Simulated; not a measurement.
The cell below belongs to a search over invented structures; it isn't taken from experiment.

Input and command of a plane-wave DFT calculation:

```yaml
crystal:
  lattice:
    - [6.51, 0.0, 0.0]
    - [-3.255, 5.63782538, 0.0]
    - [0.0, 0.0, 6.8]
  atoms:
    - { symbol: Sn, position: [0.0, 0.0, 0.206] }
    - { symbol: Sn, position: [0.0, 0.0, 0.794] }
    - { symbol: Br, position: [0.635, 0.635, 0.285] }
    - { symbol: Br, position: [0.365, 0.0, 0.285] }
    - { symbol: Br, position: [0.0, 0.365, 0.285] }
    - { symbol: Br, position: [0.0, 0.635, 0.715] }
    - { symbol: Br, position: [0.365, 0.365, 0.715] }
    - { symbol: Br, position: [0.635, 0.0, 0.715] }
basis:
  ecutwfc: 420
kpoints:
  mp_grid: { grid: [3, 3, 3] }
hamiltonian:
  xc: pbe
scf:
  occupations: { method: gaussian, width: 0.2 }
  lower_state_search: "off"
output:
  forces: true
  stress: true
  eigenvalues: true
relax:
  adjacent_minimum: "off"
  f_tol: 0.08
  max_steps: 16
  cell: { stress_tol: 0.8 }
```

```bash
dft run input.yaml --threads 1 --pin off --max-ram 2560MiB --backend cpu --events-out ev --progress --plain --runs-dir out
```

Processor: Intel(R) Xeon(R) Processor @ 2.50GHz (Skylake/Cascade Lake), 1 thread, on a host shared with other jobs.

Problem. How long does it run, and how much memory does it take?

Solution. About 72 s, peak memory 0.57 GiB. It solves 43 bands at 7 k points (after reduction by symmetry) with about 7059 plane waves (on the last cell), in 42 SCF iterations over 7 ionic steps.
